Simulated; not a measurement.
Level of theory: DFT PBE, scalar-relativistic, plane waves, PAW. Each cell gets a short relaxation within its symmetry: 420 eV, a coarse mesh through Γ, smearing of 0.2 eV, at most 16 steps to 0.08 eV/Å and 0.8 GPa. No spin polarisation. Energies are free energies per atom, good to about 0.1 eV/atom between metallic cells, end volumes are rough, and groups of ends are read at 0.1 Å.

Two unrelaxed guesses for ZnS7:

A.

```cif
data_structure
_symmetry_space_group_name_H-M 'P-62m'
_symmetry_Int_Tables_number 189
_cell_length_a 6.4314
_cell_length_b 6.4314
_cell_length_c 5.0298
_cell_angle_alpha 90.000
_cell_angle_beta 90.000
_cell_angle_gamma 120.000
_cell_volume 180.17
loop_
_atom_site_label
_atom_site_type_symbol
_atom_site_symmetry_multiplicity
_atom_site_Wyckoff_symbol
_atom_site_fract_x
_atom_site_fract_y
_atom_site_fract_z
_atom_site_occupancy
Zn1 Zn 1 a 0.00000 0.00000 0.00000 1
S1 S 6 k 0.80072 0.53859 0.50000 1
S2 S 1 b 0.00000 0.00000 0.50000 1
```

B.

```cif
data_structure
_symmetry_space_group_name_H-M 'P2'
_symmetry_Int_Tables_number 3
_cell_length_a 3.9000
_cell_length_b 3.9000
_cell_length_c 11.7800
_cell_angle_alpha 90.000
_cell_angle_beta 90.000
_cell_angle_gamma 90.000
_cell_volume 179.17
loop_
_atom_site_label
_atom_site_type_symbol
_atom_site_symmetry_multiplicity
_atom_site_Wyckoff_symbol
_atom_site_fract_x
_atom_site_fract_y
_atom_site_fract_z
_atom_site_occupancy
Zn1 Zn 1 a 0.00000 0.68400 0.00000 1
S1 S 2 e 0.89600 0.49400 0.27930 1
S2 S 2 e 0.25900 0.68200 0.38960 1
S3 S 2 e 0.78600 0.88800 0.16890 1
S4 S 1 b 0.00000 0.00000 0.50000 1
```

Question: Compare their energies before and after the relaxation.

Answer: As given, B is lower by 0.69 eV/atom. Relaxed, B is lower by 0.41 eV/atom, so the order holds. A goes from P-62m at 22.5 Å³/atom to P-62m at 32.0 Å³/atom and gains 0.53 eV/atom. B goes from P2 at 22.4 Å³/atom to P2 at 28.8 Å³/atom and gains 0.25 eV/atom. The closest pair in A goes from S–S at 2.01 Å to S–S at 2.09 Å. The closest pair in B goes from S–S at 2.06 Å to S–S at 2.05 Å. At the end: counting S atoms around Zn (those within 1.25 times the shortest such distance or 1.15 times the sum of covalent radii), A and B both have Zn 2. A and B both hold S–S units of three or more atoms.

No dispersion correction is applied, so the spacing and binding between layers, chains or molecules are poorly described (P-62m, P2), and this can change margins and order among such cells.

Timing: of two of the runs behind this (PBE cell relaxation; inputs of 8 atoms), the shorter needed 59 s of wall time and the longer 1.7 min, on one thread of Arm Neoverse V2. Launch command: `dft run input.yaml --threads 1 --pin off --max-ram 2560MiB --backend cpu --events-out ev --progress --plain --runs-dir out`. The hosts were shared, so the times are rough. The program was a development build.
